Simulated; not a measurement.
Crystal: SnSe.

```
CELL_PARAMETERS angstrom
0.00000 3.39084 3.39084
3.39084 0.00000 3.39084
3.39084 3.39084 0.00000
ATOMIC_POSITIONS crystal
Sn 0.00000 0.00000 0.00000
Se 0.75000 0.75000 0.75000
```

The cell was built by a generator and needn't be a form met in nature.

| Property | Result |
| --- | --- |
| Program | unnamed code |
| Task | single point |
| Functional | PBE |
| Potentials or basis | built-in PAW |
| Cutoff | 420 eV (not typed: the program's choice for these potentials) |
| k mesh | 7 × 7 × 7 |
| Occupations | fermi-dirac, width 0.05 eV |
| Spin | no spin polarisation |

On this cell: pressure 0.0 GPa; largest force zero by symmetry; band gap on the k mesh 0.30 eV, indirect (least direct gap 0.74 eV).

The same run follows on a disturbed copy (atoms moved at random, drawn with an rms of 0.05 Å):

```
Sn Se
1.0
     0.00000    3.39084    3.39084
     3.39084    0.00000    3.39084
     3.39084    3.39084    0.00000
Sn Se
1 1
Direct
  0.00166 0.00614 0.99985
  0.75355 0.73023 0.75952
```

Problem. What changes?

Solution. The energy moves by +6.4 meV/atom; pressure 0.0 GPa; largest force 0.250 eV/Å; band gap on the k mesh 0.24 eV, indirect (least direct gap 0.75 eV).

Forces on the atoms (eV/Å):
```
Sn  -0.132  0.102 -0.185
Se   0.132 -0.102  0.186
```

Stress tensor (GPa, compression positive):
```
 0.03 -0.51  0.25
-0.51  0.04 -0.34
 0.25 -0.34  0.02
```

Caveats: odd divisions of the mesh miss points on the zone boundary, where band edges often lie, so the gap on the mesh can be too wide; spin-orbit coupling is left out, which moves the levels of the heavy elements.

A k mesh can miss the band edges.

Of two timed runs behind this (PBE single point; inputs of 2 atoms), the shorter took 2.4 s of wall time and the longer 17 s, on one thread of Intel Xeon at 2.3 GHz. Launch command: `dft run input.yaml --threads 1 --pin off --max-ram 3584MiB --backend cpu --events-out ev --progress --plain --runs-dir out`. The hosts were shared, and the program was a development build.
